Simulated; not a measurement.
**Notes on HCl**

```yaml
crystal:
  lattice:
    - [-2.63365, 0.00000, 2.96285]
    - [0.00000, -5.43577, 0.00000]
    - [2.63365, 0.00000, 2.96285]
  atoms:
    - { symbol: H, position: [0.92500, 0.82100, 0.07500] }
    - { symbol: H, position: [0.07500, 0.32100, 0.92500] }
    - { symbol: Cl, position: [0.75000, 0.00000, 0.25000] }
    - { symbol: Cl, position: [0.25000, 0.50000, 0.75000] }
```

Level: PBE, no spin polarisation; 420 eV; 7×5×7 Γ-centred mesh; fermi-dirac occupations (width 0.1 eV); the program, fixed geometry.

Task: What does the stress say?

Result: The pressure is -1.3 GPa (compression positive), so with the atoms held at these fractions the cell would first shrink; the forces are large, so a full relaxation may end otherwise. The principal stresses -2.4, -2.2, 0.7 GPa differ, so its shape would change too.

Task: Is there a gap, and of what kind?

Result: The gap is 5.38 eV, direct at the points sampled.

Task: What is the formation energy?

Result: -0.52 eV an atom against the elements' usual phases (free molecules for gases, crystals otherwise, with no correction for O₂ or N₂), so it is bound against them; other compounds may still compete. Relaxing would lower it.

Task: Which orbitals make up the band edges?

Result: Within 0.7 eV of the edges, the states project mainly on Cl p (100 %) below the gap and on H s (60 %) and Cl p (19 %) above it.

Task: Which element gives electrons and which takes them?

Result: Bader charges in e: H +0.34, Cl -0.34. In the mean H gives up most and Cl takes most.

Origin: a known structure type with other elements, at an estimated volume, so it need not be a known compound.

Time and hardware: the run behind this (4 atoms in its input) took 42 s (wall time) on one thread (processor not recorded). The program was a development build.
